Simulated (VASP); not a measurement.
The system is MgTe2.

```xyz
3
Lattice="4.4347 0.0000 0.0000 0.0000 4.4347 0.0000 0.0000 0.0000 2.7459" Properties=species:S:1:pos:R:3 pbc="T T T"
Mg    2.2174    2.2174    1.3729
Te    0.0000    2.2174    0.0000
Te    2.2174    0.0000    0.0000
```

The cell was built by a generator and needn't be a form met in nature.

| Property | Result |
| --- | --- |
| Program | VASP 6.6.1 |
| Task | relaxation of cell and atoms |
| Functional | PBE |
| Potentials or basis | VASP PAW PBE potentials, release 64 (Mg, Te) |
| Cutoff | 600 eV |
| k mesh | 4 × 4 × 6 |
| Occupations | gaussian, width 0.1 eV |
| Spin | no spin polarisation |

At the start: pressure 66.0 GPa; volume 18.00 Å³/atom.

Problem. Where does the relaxation end?

Solution. Over 20 steps the energy falls by 1773.1 meV/atom and the volume is 30.68 Å³/atom (+70.4 %); space group P4/mmm (No. 123, to 0.05 Å).

The path:
```csv
step,energy change (eV),largest force (eV/Å),pressure (GPa),volume (Å³)
1,0.0000,0.0000,65.97,54.00
2,-3.7447,0.0000,-6.45,134.96
3,-4.9773,0.0000,0.14,91.35
4,-4.9774,0.0000,-0.31,92.38
5,-5.0012,0.0000,-0.30,92.16
6,-5.0705,0.0000,-0.22,91.33
7,-5.2353,0.0000,0.83,88.96
8,-4.7896,0.0000,8.52,81.77
9,-5.2804,0.0000,2.02,87.32
10,-5.2802,0.0000,2.26,87.00
11,-5.2956,0.0000,1.85,87.97
12,-5.3057,0.0000,0.90,90.41
13,-5.3088,0.0000,1.25,89.45
14,-5.3091,0.0000,1.17,89.67
15,-5.3148,0.0000,0.81,90.29
16,-5.3183,0.0000,0.07,91.68
17,-5.3185,0.0000,0.19,91.45
18,-5.3185,0.0000,0.21,91.41
19,-5.3189,0.0000,0.15,91.57
20,-5.3194,0.0000,-0.03,92.03
```

Final structure:
```yaml
crystal:
  lattice:
    - [4.69090, 0.00000, 0.00000]
    - [0.00000, 4.69090, 0.00000]
    - [0.00000, 0.00000, 4.18236]
  atoms:
    - { symbol: Mg, position: [0.50000, 0.50000, 0.50000] }
    - { symbol: Te, position: [0.00000, 0.50000, 0.00000] }
    - { symbol: Te, position: [0.50000, 0.00000, 0.00000] }
```

Caveat: the k mesh is coarse (spacing up to 0.38 Å⁻¹), so the values aren't converged; the volume moved by over 15 % at a fixed basis, so the end points are rough.

The PBE cell relaxation behind this (3 atoms in its input) took 2.5 min (wall time) on one MPI rank of Intel Xeon Platinum 8488C (Sapphire Rapids). Command: `mpirun -np 1 vasp_std > vasp.out`. The host was shared with other jobs, which can slow a run.
